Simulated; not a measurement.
Relaxed sheet of BP (a trial structure of the honeycomb type), cell area A = 8.901 Å²:

```xyz
2
Lattice="3.2060 0.0000 0.0000 -1.6030 2.7765 0.0000 0.0000 0.0000 28.0000" Properties=species:S:1:pos:R:3 pbc="T T F"
B     0.0000    1.8510   14.0000
P     1.6030    0.9255   14.0000
```

Level of theory: DFT PBE+D3(BJ), scalar-relativistic, plane waves, PAW. Cutoff 420 eV; k points 12×12×1 on the computed 2-atom cell (Γ-centred); Gaussian smearing, width 0.02 eV; no spin polarisation. No periodic images along c.

Under biaxial strain, atoms relaxed, stress positive in compression; ΔE is the free energy at this smearing, of which the stress is the derivative:

```
strain (%)  σxx (N/m)  σyy (N/m)  ΔE (meV/cell) thickness (Å)
        -2      4.149      4.149          43.86          0.000
        +2     -3.400     -3.400          39.72          0.000
```

**Question.** Which in-plane elastic constants follow from the stresses?

**Answer.** With εxx = εyy = ε the tension along x is (C11 + C12)ε. The central difference gives C11 + C12 = (4.149 − (-3.400))/0.04 = 188.7 N/m and C22 + C12 = 188.7 N/m. The layer modulus for a change of area, (C11 + C22 + 2C12)/4, is 94.4 N/m.

**Question.** Do the energies agree?

**Answer.** The second difference [ΔE(−ε) + ΔE(+ε)]/(A·ε²) = (43.86 + 39.72) meV/(8.901 Å² × 0.0004) × 16.02 N/m per eV/Å² = 376.1 N/m should equal C11 + C22 + 2C12 = 377.4 N/m; they differ by 0.4 %, so the two routes agree. The stress in compression and in tension differ in size because of the third-order constants.

**Question.** The gap on the k mesh is 0.819 eV at −2 %, 0.889 eV unstrained and 0.947 eV at +2 %. What is its slope?

**Answer.** On the stretched side 29 meV a percent, on the compressed side 35 meV a percent.

The layer modulus of 94.4 N/m describes a sheet held together by strong in-plane sp² σ bonds, yet softer than graphene or hexagonal BN, as expected when the larger, more diffuse phosphorus 3p orbitals make longer and weaker bonds.

The gap widens steadily from 0.819 eV in compression to 0.947 eV in tension, although stretching weakens the π overlap. In a planar honeycomb with two different atoms, the band edges normally lie at K, where nearest-neighbour π coupling cancels by symmetry, and equal biaxial strain preserves that cancellation. The gap there reflects mainly the energy difference between the boron and phosphorus p_z states, so its increase probably comes from a strain-dependent shift of these levels and from weaker coupling within each sublattice. The absolute gaps are probably too small, as is usual for a semilocal functional.

The zero thickness at -2 % does not establish resistance to buckling, because atoms starting in a mirror plane feel no out-of-plane force.

Wall-clock times with 2 atoms in the input, where recorded: PBE+D3(BJ) cell relaxation, 6.7 s on one thread of AMD EPYC 9R45 (Zen 5); PBE+D3(BJ) relaxation (5 runs), 12 to 15 s each on one thread (processor not recorded). This isn't a like-for-like benchmark. Some hosts were shared with other jobs. The program was a development build.
